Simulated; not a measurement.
**Property card for Al4Fe3Co**

All numbers below come from DFT PBE, scalar-relativistic, plane waves, PAW.

Settings: cutoff 420 eV, Γ-centred mesh 8×8×14 on the computed 8-atom cell, Gaussian smearing of 0.10 eV; collinear spin from starting moments 0.0 0.0 0.0 0.0 0.7 0.9 0.7 0.0 μB.

The structure is relaxed at this level of theory with its symmetry kept, and needn't be the ground state of this composition.

```
Al Fe Co
1.0
     5.73539    0.00000    0.00000
     0.00000    5.73539    0.00000
     0.00000    0.00000    2.86864
Al Fe Co
4 3 1
Cartesian
  1.4382 4.2972 0.0000
  1.4382 1.4382 0.0000
  4.2972 4.2972 0.0000
  4.2972 1.4382 0.0000
  2.8677 0.0000 1.4343
  0.0000 0.0000 1.4343
  0.0000 2.8677 1.4343
  2.8677 2.8677 1.4343
```

**Question.** Formation energy from the elements' standard states (uncorrected)?

**Answer.** -0.388 eV/atom.

**Question.** Kohn–Sham band gap?

**Answer.** none (metal).

**Question.** Density of states at the Fermi level?

**Answer.** 7.6 states/eV per cell.

**Question.** Orbital (Löwdin) character within 0.5 eV of the Fermi level?

**Answer.** Fe 3d 78 %, Co 3d 11 %.

**Question.** Bader charge by site (e)?

**Answer.** Al (4 in the cell) 1.73, Fe (2 in the cell) -1.74, Fe (1 in the cell) -1.68, Co (1 in the cell) -1.78.

**Question.** Total moment?

**Answer.** 1.81 μB per cell.

**Question.** Moment by site (μB)?

**Answer.** Fe5 0.59, Fe6 0.81, Fe7 0.59, Co8 -0.08.

Only this magnetic start was tried.

The cell was found from a structure generator's guess, not taken from experiment. Löwdin shares on free-atom orbitals overweight diffuse shells.

Timing: of two of the runs behind this (inputs of 8 atoms), the shorter needed 4.5 min of wall time and the longer 8.9 min, on one thread of Intel Xeon at 2.7 GHz. For example: PBE cell relaxation, 8.9 min. Launch command: `dft run input.yaml --threads 1 --pin off --max-ram 2560MiB --backend cpu --events-out ev --progress --plain --runs-dir out`. The hosts were shared with other jobs. The program was a development build.
